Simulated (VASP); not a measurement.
Runs of VASP 6.6.1 on GeSe. It takes space group R3m (No. 160, trigonal). Conventional cell: a = 3.987 Å, b = 3.987 Å, c = 10.274 Å, α = 90.00°, β = 90.00°, γ = 120.00°. Ge (site symmetry 3m) has 3 Se at 2.68 Å as nearest neighbours. Se (site symmetry 3m) is surrounded by 3 Ge at 2.68 Å. The cell was built by a generator and needn't be a form met in nature.

| level | potentials or basis | k mesh | cutoff (eV) | mesh quality | pressure (GPa) | relaxed volume (Å³/atom) |
| --- | --- | --- | --- | --- | --- | --- |
| PBE | VASP PAW PBE potentials, release 64 (Ge, Se) | 5 × 5 × 4 | 300 | coarse | 0.0 | (b) |
| PBE+D3(BJ) | VASP PAW PBE potentials, release 64 (Ge_d, Se) | 9 × 9 × 8 | 600 | not flagged | 0.0 | 24.08 |
| LDA | VASP PAW LDA potentials, release 64 (Ge_d, Se) | 9 × 9 × 8 | 600 | not flagged | 0.0 | 21.33 |
| optB86b-vdW | VASP PAW PBE potentials, release 64 (Ge_d, Se) | 9 × 9 × 8 | 600 | not flagged | 0.0 | 22.95 |
| rev-vdW-DF2 | VASP PAW PBE potentials, release 64 (Ge_d, Se) | 9 × 9 × 8 | 600 | not flagged | 0.0 | (a) |

Alike in all rows: task relaxation of cell and atoms; no spin polarisation; cell relaxed; smearing gaussian 0.03 eV.

Estimate the missing entries.

(a) 23.17; (b) 23.64.

Caveats: some runs use coarse meshes; the PAW data sets were made with another functional, which shifts forces and pressure a little (some runs).

The runs don't all hold the same shells in valence.

Wall time of the runs with 2 atoms in the input: PBE cell relaxation, 11 s; PBE+D3(BJ) cell relaxation, 2.2 min; optB86b-vdW cell relaxation, 4.2 min; LDA cell relaxation, 6.6 min; rev-vdW-DF2 cell relaxation, 15 min. They ran on one MPI rank of various AMD EPYC and Intel Xeon processors. Launch command: `mpirun -np 1 vasp_std > vasp.out`. Each time covers all that its run computed. The hosts were shared with other jobs, which can slow a run.
